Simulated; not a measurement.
A run of the program is set up as follows.

The input input.yaml:

```yaml
crystal:
  lattice:
    - [0.0, 2.07968, 2.07968]
    - [2.07968, 0.0, 2.07968]
    - [2.07968, 2.07968, 0.0]
  atoms:
    - { symbol: Cr, position: [0.5, 0.5, 0.5], spin: 3.0 }
    - { symbol: B, position: [0.0, 0.0, 0.0] }
hamiltonian:
  xc: r2scan
  pseudopotentials: { kind: paw }
  hubbard: { sites: [{ species: Cr, l: d, u_eff: 8.0 }] }
magnetization:
  spin_polarized: true
kpoints:
  mp_grid: { grid: [11, 11, 11] }
  band_path:
    path:
      - [[0.0, 0.0, 0.0], [0.5, 0.0, 0.5], [0.5, 0.25, 0.75], [0.375, 0.375, 0.75], [0.0, 0.0, 0.0], [0.5, 0.5, 0.5], [0.625, 0.25, 0.625], [0.5, 0.25, 0.75], [0.5, 0.5, 0.5], [0.375, 0.375, 0.75]]
      - [[0.625, 0.25, 0.625], [0.5, 0.0, 0.5]]
    npoints: 14
scf:
  occupations: { method: fermi_dirac, width: 0.05 }
  n_extra_bands: 6
output:
  forces: true
  stress: true
  eigenvalues: true
  fatbands: false
```

Potentials or basis: built-in PAW.

The run is started by

```console
$ dft run input.yaml --threads 2 --pin off --max-ram 5632MiB --backend cpu --events-out ev --progress --plain --runs-dir out
```

Question: What does it give for the absolute moment?

Answer: 3.89 μB per cell.

Question: What does it give for the net moment?

Answer: 2.84 μB per cell.

Question: What does it give for the site moments?

Answer: Cr +2.91; B -0.46 μB.

Levels at the corners of the path, in eV from the Fermi level:
Spin up:
```csv
point,band 8,band 9,band 10,band 11,band 12,band 13
Γ,-4.55,-2.60,-2.60,5.73,5.73,5.73
X,-2.13,-2.13,-1.71,2.07,2.07,4.82
W,-4.15,-2.12,1.05,1.05,3.45,4.36
K,-3.45,-2.44,0.32,0.43,4.45,5.16
Γ,-4.55,-2.60,-2.60,5.73,5.73,5.73
L,-5.23,-2.28,-2.28,1.15,9.84,9.84
U,-3.45,-2.44,0.32,0.43,4.45,5.16
W,-4.15,-2.12,1.05,1.05,3.45,4.36
L,-5.23,-2.28,-2.28,1.15,9.84,9.84
K,-3.45,-2.44,0.32,0.43,4.45,5.16
U,-3.45,-2.44,0.32,0.43,4.45,5.16
X,-2.13,-2.13,-1.71,2.07,2.07,4.82
```
Spin down:
```csv
point,band 4,band 5,band 6,band 7,band 8,band 9,band 10,band 11,band 12,band 13
Γ,-39.92,-12.06,4.24,4.24,4.24,5.29,5.29,6.09,6.09,6.09
X,-40.05,-6.72,-3.86,1.23,1.23,3.11,6.40,9.39,9.49,9.49
W,-40.04,-6.05,-2.33,-2.33,-1.17,7.92,7.92,8.11,9.17,9.49
K,-40.01,-6.22,-3.09,-2.27,0.20,6.10,8.75,9.05,9.09,9.45
Γ,-39.92,-12.06,4.24,4.24,4.24,5.29,5.29,6.09,6.09,6.09
L,-39.96,-6.82,-5.26,-0.44,-0.44,8.60,8.60,9.28,11.46,12.48
U,-40.01,-6.22,-3.09,-2.27,0.20,6.10,8.75,9.05,9.09,9.45
W,-40.04,-6.05,-2.33,-2.33,-1.17,7.92,7.92,8.11,9.17,9.49
L,-39.96,-6.82,-5.26,-0.44,-0.44,8.60,8.60,9.28,11.46,12.48
K,-40.01,-6.22,-3.09,-2.27,0.20,6.10,8.75,9.05,9.09,9.45
U,-40.01,-6.22,-3.09,-2.27,0.20,6.10,8.75,9.05,9.09,9.45
X,-40.05,-6.72,-3.86,1.23,1.23,3.11,6.40,9.39,9.49,9.49
```

Caveat: the magnetic or orbital state may not be the lowest; a cell with one magnetic atom can't hold antiferromagnetic order, which such compounds often take; the U is typed as a test and isn't derived for this compound. The state reached can hang on the start; a lower one may exist.

The r2SCAN+U band structure behind this (2 atoms in its input) took 8 s of wall time on 2 threads of Arm Neoverse V1, with a peak memory of 0.36 GiB. The host was shared, and the program was a development build.
